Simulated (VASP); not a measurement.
Write the native input for VASP 6.6.1 that does the following.

```yaml
Task: vibrations by finite differences
Functional: PBE
Dispersion: D3(BJ)
Potentials_or_basis: VASP PAW PBE potentials, release 64 (C, Cl, H)
Cutoff: 400 eV
k_mesh: 1 × 1 × 1
Occupations: gaussian, width 0.01 eV
Spin: no spin polarisation
Further_INCAR_settings: ALGO = Fast; EDIFF = 1e-07; NBANDS = 20; ISYM = 0; IBRION = 5; POTIM = 0.015; NSW = 1
```

The structure of C3ClH3 lies in POSCAR:

```
H3C3Cl                                  
1.0
   14.5438257926      0.0000000000      0.0000000000
    0.0000000000     15.0438257926      0.0000000000
    0.0000000000      0.0000000000     15.5438257926
  C               Cl              H             
     3     1     3
Selective dynamics
Direct
0.5747489788000024  0.4197757299000031  0.5307713942999968  T T T
0.5194940365829439  0.4759317160596336  0.5099616349806922  T T T
0.4530978380196203  0.5425098189856398  0.4852682466343077  T T T
0.5070640420755060  0.6450796838036741  0.4511122269732024  T T T
0.6242294279020585  0.3705885341518627  0.5490070062565697  T T T
0.4077176075263048  0.5598839423940642  0.5391682950567935  T T T
0.4107684839035208  0.5199255523886261  0.4310079962448125  T T T
```

One way to write it, as run:

INCAR

```
ALGO = Fast
EDIFF = 1E-7
ENCUT = 400
GGA = PE
IBRION = 5
ISIF = 2
ISMEAR = 0
ISYM = 0
IVDW = 12
LASPH = True
LCHARG = False
LREAL = False
LWAVE = False
NBANDS = 20
NELM = 80
NFREE = 2
NSW = 1
POTIM = 0.015
PREC = Accurate
SIGMA = 0.01
```

KPOINTS

```
k-points
0
Gamma
  1 1 1
```

Potentials or basis: VASP PAW PBE potentials, release 64 (C, Cl, H).

Command:

```sh
$ cat potpaw_PBE.64/C/POTCAR potpaw_PBE.64/Cl/POTCAR potpaw_PBE.64/H/POTCAR > POTCAR
$ mpirun -np 4 vasp_gam > vasp.out
```

It gave:

```json
{"Highest phonon frequency at Γ, LO-TO splitting left out": "3398 cm⁻¹", "Most unstable mode": "25i cm⁻¹", "Dispersion energy per atom": "-0.019 eV"}
```

Caveat: some modes are imaginary; the standard files for N, O and F lose accuracy on very short bonds.

It took 20 min on 4 MPI ranks on Intel(R) Xeon(R) 6975P-C (Granite Rapids) (shared host), peak memory 0.68 GiB a rank.
